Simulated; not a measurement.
Level of theory: DFT PBE, scalar-relativistic, plane waves, PAW. All cells share a 420 eV cutoff and Γ-centred k meshes spaced about 0.3 Å⁻¹ or finer (0.25 for metals, 2π included). No spin polarisation in the final relaxations.

Temperature and zero-point effects are left out. All come from trial cells, and lower structures may exist.

Question: These unrelaxed guesses for Cd3In3O2 are each relaxed within their symmetry. Order them by the energy at which they end, lowest first.
A.

```
Cd In O
1.0
     4.20000    0.00000    0.00000
     0.00000    4.20000    0.00000
     0.00000    0.00000    9.00000
Cd In O
3 3 2
Direct
  0.50000 0.00000 0.30000
  0.50000 0.50000 0.50000
  0.00000 0.50000 0.70000
  0.50000 0.00000 0.88000
  0.00000 0.50000 0.12000
  0.00000 0.00000 0.50000
  0.00000 0.00000 0.00000
  0.50000 0.50000 0.00000
```

B.

```
Cd In O
1.0
     3.30000    0.00000    0.00000
    -1.65000    2.85788    0.00000
     0.00000    0.00000   16.80000
Cd In O
3 3 2
Cartesian
  0.0000 1.9053 3.1920
  1.6500 0.9526 13.6080
  0.0000 0.0000 8.4000
  0.0000 0.0000 0.0000
  0.0000 1.9053 11.0040
  1.6500 0.9526 5.7960
  0.0000 1.9053 1.0920
  1.6500 0.9526 15.7080
```

C.

```
Cd In O
1.0
     3.40000    0.00000    0.00000
    -1.70000    2.94449    0.00000
     0.00000    0.00000   15.80000
Cd In O
3 3 2
Direct
  0.00000 0.00000 0.00000
  0.33333 0.66667 0.16000
  0.66667 0.33333 0.84000
  0.33333 0.66667 0.67000
  0.00000 0.00000 0.50000
  0.66667 0.33333 0.33000
  0.33333 0.66667 0.92000
  0.66667 0.33333 0.08000
```

Answer: B (ends in P-3m1, 0 meV/atom), C (ends in P-3m1, 121 meV/atom), A (ends in P-4m2, 180 meV/atom).

In P-3m1 at 20.7 Å³/atom, P-3m1 at 20.2 Å³/atom, P-4m2 an odd number of electrons in the primitive cell allows no gap without spin; a larger cell or a magnetic state could open one. Cells relaxed within their symmetry can be saddle points. Some candidate types were left out of the draw beforehand, so a known form may be missing.

Timing: 6 of the runs behind this (PBE cell relaxation; inputs of 8 atoms) took 8.7 s to 3.7 min of wall time each (median 57 s), on one thread of Intel Xeon 6975P-C (Granite Rapids). Launch command: `dft run input.yaml --threads 1 --pin off --max-ram 2560MiB --backend cpu --events-out ev --progress --plain --runs-dir out`. The hosts were shared with other jobs. The program was a development build.
